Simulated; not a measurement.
# Hf/AlN/Zr: conductance against the thickness of the layer, part 2 of 6

Wanted: T(E), the conductance and its decay constant for Hf/AlN/Zr. The lower electrode is Hf hcp(0001), the upper one Zr hcp(0001); the barrier is AlN zinc blende(111) (whole bilayers). In the first transport cell, after relaxation, the nearest pair of electrode and barrier is Hf–N at 2.10 Å, along the normal, at the lower face and Zr–Al at 3.28 Å, at a slant, at the upper one. All share a net of side 3.2 Å, which strains the lower electrode by +0.0 %, the upper one by -0.9 % and the barrier by +2.9 %, against typed lattice constants near PBE's. The first steps treat the bulk electrodes alone.

PBE DFT, plane waves, PAW files (the session's first sound run).

So far: The starting structure; Layer spacing of the electrode, electrode Hf hcp(0001); Layer spacing of the electrode, electrode Zr hcp(0001).

## (4) Relaxing the interfaces

System of this step: Hf/AlN/Zr. The cell holds 14 atoms: 4 Hf, 3 N, 3 Al and 4 Zr. Cell: a = 3.200 Å, b = 3.200 Å, c = 41.868 Å, α = 90.0°, β = 90.0°, γ = 120.0°. Vacuum lies along c.

Tunnelling depends exponentially on distance, so the interfaces are relaxed first. A short slab in vacuum serves: only the barrier and the layers next to it are taken over, and later cells can add or drop layers in the barrier's middle. The dipole correction removes the field that unlike faces would set up across the vacuum.

The input, input.yaml:

```yaml
crystal:
  lattice:
    - [3.2, 0.0, 0.0]
    - [-1.6, 2.7712812921, 0.0]
    - [0.0, 0.0, 41.8683743979]
  atoms:
    - { symbol: Hf, position: [0.0, 0.0, 0.1910750086] }
    - { symbol: Hf, position: [0.33333333, 0.66666667, 0.2513830582] }
    - { symbol: Hf, position: [0.0, 0.0, 0.3116911079] }
    - { symbol: Hf, position: [0.33333333, 0.66666667, 0.3719991575] }
    - { symbol: "N", position: [0.33333333, 0.66666667, 0.4319489414] }
    - { symbol: Al, position: [0.66666667, 0.33333333, 0.4468147423] }
    - { symbol: "N", position: [0.66666667, 0.33333333, 0.491412145] }
    - { symbol: Al, position: [0.0, 0.0, 0.5062779459] }
    - { symbol: "N", position: [0.0, 0.0, 0.5508753487] }
    - { symbol: Al, position: [0.33333333, 0.66666667, 0.5657411496] }
    - { symbol: Zr, position: [0.66666667, 0.33333333, 0.6224974164] }
    - { symbol: Zr, position: [0.0, 0.0, 0.6846399414] }
    - { symbol: Zr, position: [0.66666667, 0.33333333, 0.7467824664] }
    - { symbol: Zr, position: [0.0, 0.0, 0.8089249914] }
kpoints:
  mp_grid: { grid: [8, 8, 1] }
scf:
  occupations: { method: fermi_dirac, width: 0.1 }
  max_iter: 150
hamiltonian:
  xc: pbe
efield:
  axis: 3
  dipole_correction: true
relax:
  f_tol: 0.04
  max_steps: 60
output:
  forces: true
```

Command:

```sh
$ dft run input.yaml --threads 4 --pin off --max-ram 10240MiB --backend cpu --events-out ev --progress --plain --runs-dir out
```

Numbers of over 12 decimals in the logs are rounded to 6 here.

What it wrote:

```text
[...]
Crystal: 14 atoms, lattice volume = 371.293 Å³
Basis set: ecut = 420 eV, 7363 PW (Γ), exchange–correlation on 48×48×576 points (8 copies of the dense FFT grid, shifted against one another)
Bands: 106, of which v1, the nominal top of the filled ones, is band 88 counted from 1 (87 counted from 0)
Symmetry: 6 space group operations
[...]
k-points: 10 of 64 (time reversal used)
[...]
SCF iter   1: F=—  HF=-82389.627431 eV  |F-HF|=—  |Δ(HF+E_count)|=         —  Δρ=6.73e-3  dr2=1.73e1  ethr=1.77e-3  p=0.002 e·Å  D=1.10e-3 V/Å  ΔV_dip=-0.05 eV  dr2_dipole=2.08e1  V_vac-E_F(+/−)=4.32/4.36 eV  ⟨swp⟩=7.9  Hψ=4322  notcnv=0
efield: sawtooth ramp at fractional position 0.9500 (placed from the atoms, in the widest stretch of the axis that holds none; the zero of the levels goes with the place), width 0.1000; the density the first Hamiltonian is built on has a dipole p = 0.002 e·Å; the dipole correction subtracts the counter field D = 1.10e-3 V/Å, which shifts the + side's vacuum level by -0.05 eV against the − side's; the planar-averaged density in the ramp window peaks in size at 1.1e-4 e/Å³
[...]
SCF iter   2: F=—  HF=-82389.528740 eV  |F-HF|=—  |Δ(HF+E_count)|=   9.87e-2  Δρ=2.67e-3  dr2=1.81e-1  ethr=1.77e-3  p=0.007 e·Å  D=3.49e-3 V/Å  ΔV_dip=-0.15 eV  dr2_dipole=3.24e-3  V_vac-E_F(+/−)=4.18/4.32 eV  ⟨swp⟩=2.4  Hψ=1315  notcnv=0  defer=2
[...]
SCF iter   7: F=-82389.522534 eV  HF=-82389.522548 eV  |F-HF|=1.40e-5  |Δ(HF+E_count)|=   3.17e-7  Δρ=3.50e-5  dr2=1.45e-5  ethr=2.27e-8  p=0.007 e·Å  D=3.30e-3 V/Å  ΔV_dip=-0.14 eV  dr2_dipole=1.69e-6  V_vac-E_F(+/−)=4.19/4.33 eV  ⟨swp⟩=5.3  Hψ=4038  notcnv=0
WARN: efield: at this solve's end the planar-averaged density reaches 3.27e-5 e/Å³ inside the ramp window [0.9261, 0.0739] (bound 1e-5 e/Å³); the window's nearer edge stands 4.91 Å from this solve's nearest atom along the axis. Its work functions, free energy, forces, stress, dipole, levels and responses can be off, and this figure does not tell by how much. A short vacuum, a low `basis.ecutwfc` or `basis.ecutrho_ratio` and negative occupations (`scf.occupations.method`) can put density there. See the manual's quickstart, § The vacuum guard
SCF 1 converged in 7 iterations: F = -82389.522534 eV  dr2 = 1.45e-5
[...]
relax step   1: F+E_penalty+E_count = -82389.52253365 eV  Δ(F+E_penalty+E_count) = +0.000e0 eV  max|allowed force component| = 2.156e0 eV/Å  Δτ_max = 0.0000 Å  (7 SCF iters, dr2 threshold 4.00e-5 eV, accepted)
[...]
SCF iter   1: F=—  HF=-82390.495909 eV  |F-HF|=—  |Δ(HF+E_count)|=         —  Δρ=1.01e-2  dr2=4.01e0  ethr=2.32e-3  p=0.007 e·Å  D=3.30e-3 V/Å  ΔV_dip=-0.14 eV  dr2_dipole=8.85e-1  V_vac-E_F(+/−)=4.18/4.32 eV  ⟨swp⟩=1.0  Hψ=3778  notcnv=0
efield: sawtooth ramp at fractional position 0.9500 (handed on by an earlier solve), width 0.1000; the density the first Hamiltonian is built on has a dipole p = 0.007 e·Å; the dipole correction subtracts the counter field D = 3.30e-3 V/Å, which shifts the + side's vacuum level by -0.14 eV against the − side's; the planar-averaged density in the ramp window peaks in size at 2.9e-5 e/Å³
[...]
SCF iter   2: F=—  HF=-82390.314103 eV  |F-HF|=—  |Δ(HF+E_count)|=   1.82e-1  Δρ=5.78e-3  dr2=4.50e-1  ethr=2.28e-3  p=0.007 e·Å  D=3.21e-3 V/Å  ΔV_dip=-0.13 eV  dr2_dipole=3.07e-4  V_vac-E_F(+/−)=4.15/4.29 eV  ⟨swp⟩=3.0  Hψ=1727  notcnv=0
[...]
SCF iter   7: F=-82390.255688 eV  HF=-82390.255688 eV  |F-HF|=4.77e-8  |Δ(HF+E_count)|=   5.03e-5  Δρ=5.82e-5  dr2=1.38e-5  ethr=5.68e-8  p=0.005 e·Å  D=2.67e-3 V/Å  ΔV_dip=-0.11 eV  dr2_dipole=2.85e-7  V_vac-E_F(+/−)=4.20/4.31 eV  ⟨swp⟩=4.0  Hψ=4949  notcnv=0
[...]
SCF 2 converged in 7 iterations: F = -82390.255688 eV  dr2 = 1.38e-5
[...]
relax step   2: F+E_penalty+E_count = -82390.25568757 eV  Δ(F+E_penalty+E_count) = -7.332e-1 eV  max|allowed force component| = 1.047e0 eV/Å  Δτ_max = 0.1969 Å  (7 SCF iters, dr2 threshold 1.00e-4 eV, accepted)
SCF iter   1: F=—  HF=-82390.761568 eV  |F-HF|=—  |Δ(HF+E_count)|=         —  Δρ=1.54e-2  dr2=1.14e1  ethr=3.10e-3  p=0.005 e·Å  D=2.67e-3 V/Å  ΔV_dip=-0.11 eV  dr2_dipole=2.20e0  V_vac-E_F(+/−)=4.22/4.33 eV  ⟨swp⟩=5.4  Hψ=2838  notcnv=0  defer=1
[...]
SCF iter   7: F=-82390.359273 eV  HF=-82390.359276 eV  |F-HF|=3.19e-6  |Δ(HF+E_count)|=   3.90e-5  Δρ=5.66e-5  dr2=1.98e-5  ethr=3.89e-8  p=0.005 e·Å  D=2.51e-3 V/Å  ΔV_dip=-0.11 eV  dr2_dipole=1.26e-8  V_vac-E_F(+/−)=4.18/4.28 eV  ⟨swp⟩=3.9  Hψ=4934  notcnv=0
[...]
SCF 3 converged in 7 iterations: F = -82390.359273 eV  dr2 = 1.98e-5
relax step   3: F+E_penalty+E_count = -82390.35927327 eV  Δ(F+E_penalty+E_count) = -1.036e-1 eV  max|allowed force component| = 1.721e0 eV/Å  Δτ_max = 0.1950 Å  (7 SCF iters, dr2 threshold 6.85e-5 eV, accepted)
[...]
relax step   4: F+E_penalty+E_count = -82390.43906147 eV  Δ(F+E_penalty+E_count) = -7.979e-2 eV  max|allowed force component| = 4.489e-1 eV/Å  Δτ_max = 0.0807 Å  (6 SCF iters, dr2 threshold 1.00e-4 eV, accepted)
[...]
relax step   5: F+E_penalty+E_count = -82390.44677444 eV  Δ(F+E_penalty+E_count) = -7.713e-3 eV  max|allowed force component| = 5.160e-2 eV/Å  Δτ_max = 0.0218 Å  (6 SCF iters, dr2 threshold 1.37e-5 eV, accepted)
SCF iter   1: F=—  HF=-82390.447240 eV  |F-HF|=—  |Δ(HF+E_count)|=         —  Δρ=3.02e-4  dr2=6.04e-3  ethr=1.36e-5  p=0.006 e·Å  D=2.73e-3 V/Å  ΔV_dip=-0.11 eV  dr2_dipole=8.22e-5  V_vac-E_F(+/−)=4.18/4.30 eV  ⟨swp⟩=2.0  Hψ=1452  notcnv=0  defer=3
[...]
SCF iter   7: F=-82390.446926 eV  HF=-82390.446926 eV  |F-HF|=2.68e-8  |Δ(HF+E_count)|=   2.00e-8  Δρ=1.02e-6  dr2=2.33e-8  ethr=5.68e-11  p=0.006 e·Å  D=2.70e-3 V/Å  ΔV_dip=-0.11 eV  dr2_dipole=1.07e-8  V_vac-E_F(+/−)=4.18/4.30 eV  ⟨swp⟩=4.4  Hψ=3341  notcnv=0
[...]
SCF 6 converged in 7 iterations: F = -82390.446926 eV  dr2 = 2.33e-8
relax step   6: F+E_penalty+E_count = -82390.44692627 eV  Δ(F+E_penalty+E_count) = -1.518e-4 eV  max|allowed force component| = 1.551e-2 eV/Å  Δτ_max = 0.0044 Å  (7 SCF iters, accepted)
SCF converged after 7 iterations
Free energy (F): -82390.446926 eV
[...]
Internal energy: -82390.090226 eV  (E = F + TS)
E sigma→0 (E₀):  -82390.268576 eV
Entropy (-TS):   -0.356701 eV (-25.479 meV/atom)
Fermi energy:    8.533833 eV
Dipole field:    D = 0.002804 V/Å  (p = 0.005754 e·Å, saw-weighted, corrected)
Work function:   Φ+ = 4.1828 eV   Φ− = 4.3006 eV
Levels:          The Fermi level and band energies are counted from a zero that moves with the ramp; work functions are not
Vacuum region:   at the solve's end the planar-averaged density reaches 3.69e-5 e/Å³ inside the ramp window [0.9261, 0.0739] (bound 1e-5 e/Å³)
[...]
--- Forces (eV/Å), atoms counted from 1 ---
  atom   1  Hf     0.00000000    -0.00000000     0.00075611
  atom   2  Hf     0.00000000     0.00000000     0.00028625
  atom   3  Hf     0.00000000    -0.00000000     0.00371563
  atom   4  Hf     0.00000000     0.00000000    -0.00860871
  atom   5  N      0.00000000    -0.00000000     0.00689715
  atom   6  Al     0.00000000     0.00000000     0.00025090
  atom   7  N      0.00000000    -0.00000000     0.00080609
  atom   8  Al     0.00000000     0.00000000    -0.01467866
  atom   9  N      0.00000000    -0.00000000     0.01550710
  atom  10  Al     0.00000000     0.00000000    -0.00442101
  atom  11  Zr     0.00000000    -0.00000000     0.00059286
  atom  12  Zr     0.00000000     0.00000000    -0.01072360
  atom  13  Zr    -0.00000000    -0.00000000     0.00829688
  atom  14  Zr     0.00000000     0.00000000     0.00134671
  max |Σ_I F_I| component: 2.37e-5 eV/Å
--- Relaxed structure (6 steps of the walk, 6 accepted, 0 SCFs on fresh bases) ---
  F+E_penalty+E_count = -82390.44692627 eV   max|allowed force component| = 1.551e-2 eV/Å
  atoms:
    - { symbol: Hf, position: [6.953685412585567e-18, 0, 0.195221] }
    - { symbol: Hf, position: [0.333333, 0.666667, 0.252551] }
    - { symbol: Hf, position: [3.970790176930918e-18, 0, 0.314058] }
    - { symbol: Hf, position: [0.333333, 0.666667, 0.377035] }
    - { symbol: N, position: [0.333333, 0.666667, 0.427119] }
    - { symbol: Al, position: [0.666667, 0.333333, 0.441154] }
    - { symbol: N, position: [0.666667, 0.333333, 0.486592] }
    - { symbol: Al, position: [-8.157099225133507e-18, 0, 0.501415] }
    - { symbol: N, position: [-6.759252468537466e-18, 0, 0.546846] }
    - { symbol: Al, position: [0.333333, 0.666667, 0.562808] }
    - { symbol: Zr, position: [0.666667, 0.333333, 0.627625] }
    - { symbol: Zr, position: [5.313279709966425e-18, 0, 0.687808] }
    - { symbol: Zr, position: [0.666667, 0.333333, 0.751555] }
    - { symbol: Zr, position: [2.2694540367269678e-18, 0, 0.810278] }
```

The job ended after 63 s (4 threads of Arm Neoverse V1, shared host; peak memory 1.2 GiB; 4.1 min of CPU time).

The steps of the relaxation:

| step | energy less that of the first step (eV) | largest force component (eV/Å) |
| --- | --- | --- |
| 1 | 0.0000 | 2.1563 |
| 2 | -0.7332 | 1.0473 |
| 3 | -0.8367 | 1.7213 |
| 4 | -0.9165 | 0.4489 |
| 5 | -0.9242 | 0.0516 |
| 6 | -0.9244 | 0.0155 |

Forces are held to the 6 operations that the run works with; a distortion that breaks them can't arise in this run.

The atoms that moved most (Å):

| atom | dx | dy | dz | length |
| --- | --- | --- | --- | --- |
| Al6 | 0.000 | 0.000 | -0.237 | 0.237 |
| Zr11 | 0.000 | 0.000 | 0.215 | 0.215 |
| Hf4 | 0.000 | 0.000 | 0.211 | 0.211 |
| Al8 | 0.000 | 0.000 | -0.204 | 0.204 |
| N5 | 0.000 | 0.000 | -0.202 | 0.202 |
| N7 | 0.000 | 0.000 | -0.202 | 0.202 |
| Zr13 | 0.000 | 0.000 | 0.200 | 0.200 |
| Hf1 | 0.000 | 0.000 | 0.174 | 0.174 |

The relaxed structure:

```cif
data_structure
_symmetry_space_group_name_H-M 'P 1'
_symmetry_Int_Tables_number 1
_cell_length_a 3.2000
_cell_length_b 3.2000
_cell_length_c 41.8684
_cell_angle_alpha 90.000
_cell_angle_beta 90.000
_cell_angle_gamma 120.000
_cell_volume 371.29
loop_
_atom_site_label
_atom_site_type_symbol
_atom_site_fract_x
_atom_site_fract_y
_atom_site_fract_z
_atom_site_occupancy
Hf1 Hf 0.00000 0.00000 0.19522 1
Hf2 Hf 0.33333 0.66667 0.25255 1
Hf3 Hf 0.00000 0.00000 0.31406 1
Hf4 Hf 0.33333 0.66667 0.37703 1
N5 N 0.33333 0.66667 0.42712 1
Al6 Al 0.66667 0.33333 0.44115 1
N7 N 0.66667 0.33333 0.48659 1
Al8 Al 0.00000 0.00000 0.50141 1
N9 N 0.00000 0.00000 0.54685 1
Al10 Al 0.33333 0.66667 0.56281 1
Zr11 Zr 0.66667 0.33333 0.62763 1
Zr12 Zr 0.00000 0.00000 0.68781 1
Zr13 Zr 0.66667 0.33333 0.75155 1
Zr14 Zr 0.00000 0.00000 0.81028 1
```

This step gave:

| Item | Value |
| --- | --- |
| free energy | -82390.4469 eV |
| Fermi energy | 8.534 eV |

The largest force component on a free atom ends at 0.016 eV/Å. At one or more of this run's solves the program warned of density in the dipole ramp over its bound, where dipole, forces and levels can be off.

(Continued in part 3 of 6.)

[Logs are printed without paths, hosts, clocks, repeated set-up lines and the standing remarks that a program may print on its own settings, such as how far it seeks lower states.]

[Hosts, paths, dates, database ids (printed as entryN), source tags and the programs' standing remarks are cut or masked in the printed files.]
